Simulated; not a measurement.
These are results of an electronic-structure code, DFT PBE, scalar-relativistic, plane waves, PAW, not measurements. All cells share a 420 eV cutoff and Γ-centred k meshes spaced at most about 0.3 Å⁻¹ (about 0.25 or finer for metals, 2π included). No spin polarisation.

Formation energies are uncorrected and refer to the elements' standard structures at the same level.

All energies are static (0 K, no zero-point motion). Larger cells and other orderings weren't all tried, so the list isn't exhaustive. Spin–orbit coupling, which can matter for Sb, is left out. The reference form of As is held partly by dispersion forces, which this level lacks.

A search for ScAl₂Sb₂As gave 7 distinct relaxed structures. Coordination counts As or Sb atoms around Al and Sc (for each partner element, those within 1.25 times its shortest distance or 1.15 times the sum of covalent radii, where it is the nearest in units of that sum or under 1.3; a plus sign parts groups by distance over the sum of covalent radii; the shortest distance is added where it exceeds 1.18 times the sum of covalent radii). Cells relaxed within their symmetry can be saddle points.

Question: What is the best candidate for ScAl₂Sb₂As?

Answer: The one with space group P-3m1 (No. 164), reached from: LiYbCu2P2 type (P-3m1). It has a = 5.145 Å, c = 5.626 Å, 21.5 Å³/atom, no gap on the mesh. Sc is surrounded by 2 As at 2.81 Å, 6 Sb at 3.24 Å and 6 Al at 3.36 Å; around Al lie 5 Sb at 2.77–2.98 Å, 3 As at 3.22 Å and 3 Sc at 3.36 Å; Sb is surrounded by 5 Al at 2.77–2.98 Å, 3 Sc at 3.24 Å and 3 As at 3.34 Å; around As lie 2 Sc at 2.81 Å, 6 Al at 3.22 Å and 6 Sb at 3.34 Å. Its energy over the elements is −0.11 eV/atom. Whether it is stable depends on the other phases of the system, which aren't compared here. An observed structure of this formula, if there is one, may be missing.

```yaml
crystal:
  lattice:
    - [5.14525, 0.00000, 0.00000]
    - [-2.57263, 4.45592, 0.00000]
    - [0.00000, 0.00000, 5.62637]
  atoms:
    - { symbol: Sc, position: [0.00000, 0.00000, 0.50000] }
    - { symbol: Al, position: [0.66667, 0.33333, 0.77962] }
    - { symbol: Al, position: [0.33333, 0.66667, 0.22038] }
    - { symbol: Sb, position: [0.66667, 0.33333, 0.27124] }
    - { symbol: Sb, position: [0.33333, 0.66667, 0.72876] }
    - { symbol: As, position: [0.00000, 0.00000, 0.00000] }
```

Question: How much higher is the P6/mmm structure with 23.3 Å³/atom and coordination Sc 2, Al 2 (reached from: random cell)?

Answer: 151 meV/atom. It has no gap on its mesh.

Question: How much higher is the Cmmm structure with 25.5 Å³/atom and coordination Sc 2+8, Al 4 from 3.2 Å (reached from: random cell)?

Answer: 214 meV/atom. It has no gap on its mesh.
